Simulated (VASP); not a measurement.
# ZnSe: gap renormalisation by q mesh

ZnSe, F-43m (no. 216), 2 atoms in the cell. LDA, electron-phonon self-energy by perturbation theory (Fan-Migdal and Debye-Waller); PAW potentials Se, Zn (LDA set).

Variation: series of q meshes; Supercell: 3 × 3 × 3.

## Input

INCAR.step1:
```
SYSTEM = ZnSe
ALGO = Normal ; EDIFF = 1E-8
EDIFFG = -0.001 ; EFERMI = MIDGAP
ENCUT = 360 ; GGA = CA
IBRION = 2 ; ISIF = 3
ISMEAR = 0 ; LASPH = .TRUE.
LCHARG = .FALSE. ; LREAL = .FALSE.
LWAVE = .FALSE. ; NELM = 100
NSW = 60 ; PREC = Accurate
SIGMA = 0.01
```

INCAR.step2, as INCAR.step1 but for:
```
- EDIFFG = -0.001
- IBRION = 2
- ISIF = 3
- NSW = 60
+ LEPSILON = .TRUE.
```

INCAR.step3:
```
SYSTEM = ZnSe
PREC     = Accurate       ! precision mode
ENCUT    = 360            ! plane-wave cutoff, eV
EDIFF    = 1E-7           ! SCF threshold, eV
LREAL    = .False.        ! projectors in reciprocal space
LASPH    = .True.         ! aspherical terms in the spheres
LWAVE    = .False.        ! write WAVECAR
LCHARG   = .False.        ! write CHGCAR
ALGO     = Normal         ! electronic algorithm
NELM     = 100            ! most SCF steps
ISMEAR   = 0              ! smearing method
SIGMA    = 0.01           ! smearing width, eV
EFERMI   = MIDGAP       
GGA      = CA             ! functional
IBRION   = 6              ! ionic algorithm
NFREE    = 2            
POTIM    = 0.015          ! step
NSW      = 1              ! ionic steps
ELPH_POT_GENERATE= .True.       
ELPH_POT_LATTICE= 0.0000000000 2.7848173731 2.7848173731 2.7848173731 0.0000000000 2.7848173731 2.7848173731 2.7848173731 0.0000000000
PHON_DIELECTRIC= 7.67879 0.00000 0.00000 0.00000 7.67879 0.00000 0.00000 0.00000 7.67879
PHON_BORN_CHARGES= -1.98007 0.00000 0.00000 0.00000 -1.98007 0.00000 0.00000 0.00000 -1.98007 1.98007 0.00000 0.00000 0.00000 1.98007 0.00000 0.00000 0.00000 1.98007
KPAR     = 2             
```

INCAR.step4:
```
SYSTEM = ZnSe
PREC     = Accurate       ! precision mode
ENCUT    = 360            ! plane-wave cutoff, eV
EDIFF    = 1E-8           ! SCF threshold, eV
LREAL    = .False.        ! projectors in reciprocal space
LASPH    = .True.         ! aspherical terms in the spheres
LWAVE    = .False.        ! write WAVECAR
LCHARG   = .False.        ! write CHGCAR
ALGO     = Normal         ! electronic algorithm
NELM     = 100            ! most SCF steps
ISMEAR   = 0              ! smearing method
SIGMA    = 0.01           ! smearing width, eV
EFERMI   = MIDGAP       
GGA      = CA             ! functional
ELPH_MODE= RENORM       
ELPH_SELFEN_TEMPS= 0            
ELPH_SELFEN_DELTA= 0.01         
KPAR     = 8            
ELPH_NBANDS= -2            
```

KPOINTS.step1:
```
k-points
0
Gamma
  9 9 9
```

KPOINTS.step2:
```
k-points
0
Gamma
  10 10 10
```

KPOINTS.step3:
```
Automatic mesh
0
Gamma
  2 2 2
  0 0 0
```

KPOINTS.step4:
```
k-points
0
Gamma
  6 6 6
```

KPOINTS_ELPH.step4:
```
Automatic mesh
0
Gamma
  4 4 4
  0 0 0
```

KPOINTS_ELPH.step5:
```
Automatic mesh
0
Gamma
  5 5 5
  0 0 0
```

KPOINTS_ELPH.step6:
```
Automatic mesh
0
Gamma
  6 6 6
  0 0 0
```

KPOINTS_ELPH.step7:
```
Automatic mesh
0
Gamma
  8 8 8
  0 0 0
```

KPOINTS_ELPH.step8:
```
Automatic mesh
0
Gamma
  10 10 10
  0 0 0
```

POSCAR.step1:
```
ZnSe
1.0
    0.0000000000      2.8338000000      2.8338000000
    2.8338000000      0.0000000000      2.8338000000
    2.8338000000      2.8338000000      0.0000000000
Se Zn
1 1
Direct
    0.7500000000      0.7500000000      0.7500000000
    0.0000000000      0.0000000000      0.0000000000
```

POSCAR.step2:
```
Se Zn
 1.0000000000000000
     0.0000000000000000    2.7848173730511410    2.7848173730511410
     2.7848173730511410   -0.0000000000000000    2.7848173730511410
     2.7848173730511410    2.7848173730511410   -0.0000000000000000
 Se  Zn
   1   1
Direct
  0.7500000000000001  0.7500000000000001  0.7500000000000001
  0.0000000000000000  0.0000000000000000 -0.0000000000000000
```

POSCAR.step3:
```
Se Zn
 1.0000000000000000
     0.0000000000000000    8.3544521191534233    8.3544521191534233
     8.3544521191534233    0.0000000000000000    8.3544521191534233
     8.3544521191534233    8.3544521191534233    0.0000000000000000
 Se  Zn
  27  27
Direct
  0.2500000000000000  0.2500000000000000  0.2500000000000000
  0.2499999999999999  0.2499999999999999  0.5833333333333334
  0.2500000000000002  0.2500000000000002  0.9166666666666665
  0.2499999999999999  0.5833333333333333  0.2500000000000001
  0.2500000000000002  0.5833333333333334  0.5833333333333333
  0.2500000000000001  0.5833333333333333  0.9166666666666666
  0.2499999999999998  0.9166666666666665  0.2500000000000002
  0.2499999999999999  0.9166666666666665  0.5833333333333334
  0.2500000000000001  0.9166666666666665  0.9166666666666666
  0.5833333333333333  0.2499999999999999  0.2500000000000001
  0.5833333333333334  0.2500000000000002  0.5833333333333333
  0.5833333333333333  0.2500000000000001  0.9166666666666666
  0.5833333333333333  0.5833333333333333  0.2500000000000001
  0.5833333333333334  0.5833333333333334  0.5833333333333333
  0.5833333333333333  0.5833333333333333  0.9166666666666666
  0.5833333333333336  0.9166666666666666  0.2499999999999997
  0.5833333333333334  0.9166666666666666  0.5833333333333333
  0.5833333333333336  0.9166666666666669  0.9166666666666665
  0.9166666666666665  0.2499999999999998  0.2500000000000002
  0.9166666666666664  0.2499999999999998  0.5833333333333335
  0.9166666666666664  0.2499999999999998  0.9166666666666667
  0.9166666666666665  0.5833333333333335  0.2499999999999998
  0.9166666666666666  0.5833333333333334  0.5833333333333333
  0.9166666666666669  0.5833333333333336  0.9166666666666665
  0.9166666666666665  0.9166666666666665  0.2499999999999998
  0.9166666666666666  0.9166666666666666  0.5833333333333333
  0.9166666666666669  0.9166666666666669  0.9166666666666665
  0.0000000000000000  0.0000000000000000 -0.0000000000000000
  0.0000000000000000  0.0000000000000000  0.3333333333333333
  0.0000000000000000  0.0000000000000000  0.6666666666666666
  0.0000000000000000  0.3333333333333333 -0.0000000000000000
 -0.0000000000000001  0.3333333333333333  0.3333333333333334
 -0.0000000000000001  0.3333333333333333  0.6666666666666667
  0.0000000000000000  0.6666666666666666 -0.0000000000000000
  0.0000000000000001  0.6666666666666667  0.3333333333333333
 -0.0000000000000001  0.6666666666666665  0.6666666666666667
  0.3333333333333333  0.0000000000000000 -0.0000000000000000
  0.3333333333333333 -0.0000000000000001  0.3333333333333334
  0.3333333333333333 -0.0000000000000001  0.6666666666666667
  0.3333333333333333  0.3333333333333333 -0.0000000000000000
  0.3333333333333333  0.3333333333333333  0.3333333333333333
  0.3333333333333333  0.3333333333333333  0.6666666666666667
  0.3333333333333333  0.6666666666666666 -0.0000000000000000
  0.3333333333333331  0.6666666666666665  0.3333333333333335
  0.3333333333333334  0.6666666666666666  0.6666666666666666
  0.6666666666666666  0.0000000000000000 -0.0000000000000000
  0.6666666666666667  0.0000000000000001  0.3333333333333333
  0.6666666666666665 -0.0000000000000001  0.6666666666666667
  0.6666666666666666  0.3333333333333333 -0.0000000000000000
  0.6666666666666665  0.3333333333333331  0.3333333333333335
  0.6666666666666666  0.3333333333333334  0.6666666666666666
  0.6666666666666666  0.6666666666666666 -0.0000000000000000
  0.6666666666666666  0.6666666666666666  0.3333333333333334
  0.6666666666666666  0.6666666666666666  0.6666666666666666
```

Commands (each step's output is kept before the next begins):
```
cat potpaw_LDA.64/Se/POTCAR potpaw_LDA.64/Zn/POTCAR > POTCAR
cp INCAR.step1 INCAR
cp KPOINTS.step1 KPOINTS
cp POSCAR.step1 POSCAR
mpirun -np 8 vasp_std > vasp.out
cp CONTCAR POSCAR
cp INCAR.step2 INCAR
cp KPOINTS.step2 KPOINTS
cp POSCAR.step2 POSCAR
mpirun -np 8 vasp_std > vasp.out
cp INCAR.step3 INCAR
cp KPOINTS.step3 KPOINTS
cp POSCAR.step3 POSCAR
mpirun -np 8 vasp_std > vasp.out
cp CONTCAR_ELPH POSCAR
cp INCAR.step4 INCAR
cp KPOINTS.step4 KPOINTS
cp KPOINTS_ELPH.step4 KPOINTS_ELPH
mpirun -np 8 vasp_std > vasp.out
cp CONTCAR_ELPH POSCAR
cp KPOINTS_ELPH.step5 KPOINTS_ELPH
mpirun -np 8 vasp_std > vasp.out
cp CONTCAR_ELPH POSCAR
cp KPOINTS_ELPH.step6 KPOINTS_ELPH
mpirun -np 8 vasp_std > vasp.out
cp CONTCAR_ELPH POSCAR
cp KPOINTS_ELPH.step7 KPOINTS_ELPH
mpirun -np 8 vasp_std > vasp.out
cp CONTCAR_ELPH POSCAR
cp KPOINTS_ELPH.step8 KPOINTS_ELPH
mpirun -np 8 vasp_std > vasp.out
```

## Result

- Zero-point change of the fundamental gap on the finest mesh (meV): -24
- Zero-point change of the fundamental gap, extrapolated (meV): -28

Zero-point change of the gap by mesh:

| mesh | fundamental (meV) |
|---|---|
| 4x4x4 | -21.8 |
| 5x5x5 | -21.7 |
| 6x6x6 | -22.1 |
| 8x8x8 | -23.2 |
| 10x10x10 | -24.4 |

Limits: The gap is that between points of the mesh, which can miss the true band edges, and the mesh isn't shown to be converged.

VASP 6.6.1 took 5205 s on 8 cores (Intel Xeon Platinum 8259CL @ 2.50GHz (Skylake/Cascade Lake)), a shared host.
